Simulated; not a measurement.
# Structures of HfCl$_{3}$: which is lowest?

Plane-wave DFT with scalar-relativistic PAW potentials, cutoff 420 eV, Γ-centred meshes chosen by cell and gap, Gaussian smearing with energies taken to zero width. Every cell was relaxed (cell and atoms) in a run of its own, within the symmetry of its start. Functional: PBE.

Relaxed structures (starts from databases or built by putting these elements on another compound's sites):
A. P6_3/mmc, 8 atoms in the computed cell, a = 4.829 Å, c = 7.981 Å; sites (symmetry × multiplicity) Hf -6m2 × 2, Cl -6m2 × 2 + 3m. × 4; start: built
B. R-3c, 8 atoms in the computed cell, a = 7.036 Å, c = 17.231 Å; sites (symmetry × multiplicity) Hf -3. × 6, Cl .2 × 18; start: built

Task: Rank them by energy. Could pressure change the order?

Result:
| structure | group | E − E(lowest) (meV/atom) | V (Å³/atom) | gap on mesh (eV) |
| --- | --- | --- | --- | --- |
| B | R-3c | 0.0 | 30.78 | 0.00 |
| A | P6_3/mmc | 519 | 20.14 | 0.00 |

B is lowest, 519 meV/atom under A. A is denser by 10.64 Å³/atom, so pressure favours it: ΔE/ΔV, with ΔE in eV and 1 eV/Å³ = 160.2 GPa, gives about 8 GPa for equal enthalpy if both cells were rigid, a rough figure since the two compress differently. Other structures may lie lower than all of these, and vibrations aren't counted.

Spin-orbit coupling is left out, which matters for the bands of heavy elements.

Of two timed runs behind this (PBE cell relaxation; inputs of 8 atoms), the shorter took 4.7 min of wall time and the longer 6.5 min, on one thread of Intel Xeon Platinum 8259CL (Skylake/Cascade Lake). Launch command: `dft run input.yaml --threads 1 --pin off --max-ram 2560MiB --backend cpu --events-out ev --progress --plain --runs-dir out`. The hosts were shared, and the program was a development build.
